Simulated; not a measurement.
# Optical constants of Al$_{2}$SbP

The calculation used DFT PBE, scalar-relativistic, plane waves, PAW. Cutoff 420 eV, 12×12×6 k-points (Γ-centred), Gaussian smearing of 0.01 eV. No spin polarisation.

Relaxed structure:
```
CELL_PARAMETERS angstrom
4.12874 0.00000 0.00000
-2.06437 3.57559 0.00000
0.00000 0.00000 6.82614
ATOMIC_POSITIONS crystal
Al 0.33333 0.66667 0.02567
Al 0.66667 0.33333 0.47707
Sb 0.66667 0.33333 0.87054
P 0.33333 0.66667 0.37673
```

The cell was built by swapping an element in a database structure (itself possibly hypothetical) and relaxing; it need not be the stable form of this composition. Spin–orbit coupling is left out, which matters for heavy elements.

Independent-particle response (no local fields, no excitons) on a 18×18×10 mesh, broadened by 0.1 eV. Light polarised along x. The bands above those solved add 0.07 to ε₁ at zero frequency; that share is added as a constant.

Q: Tabulate ε₁ and ε₂ against photon energy.

A:
| E (eV) | ε₁ | ε₂ |
| --- | --- | --- |
| 0.2 | 10.75 | 0.01 |
| 0.7 | 11.03 | 0.17 |
| 1.2 | 11.60 | 0.16 |
| 1.7 | 13.17 | 0.19 |
| 2.2 | 16.09 | 1.36 |
| 2.7 | 21.31 | 6.29 |
| 3.2 | 18.04 | 14.04 |
| 3.7 | 18.57 | 22.77 |
| 4.2 | -3.90 | 23.78 |
| 4.7 | -5.37 | 14.76 |
| 5.2 | -6.84 | 11.27 |
| 5.7 | -6.07 | 7.32 |
| 6.2 | -5.62 | 5.77 |
| 6.7 | -4.67 | 3.99 |
| 7.2 | -4.06 | 3.18 |
| 7.7 | -3.43 | 2.39 |
| 8.2 | -2.96 | 1.79 |

Q: Where is the highest local maximum of ε₂ between 0.3 and 8 eV?

A: At 3.9 eV, where ε₂ = 33.2.

Q: How do the static value and the gaps compare?

A: ε₁(0) = 10.70; on the self-consistent k mesh the Kohn–Sham gap is 0.24 eV and the least direct gap 0.24 eV.

Cost: 1 run of about 2.8 core-minutes, on Intel Xeon 6975P-C (Granite Rapids) (shared hosts).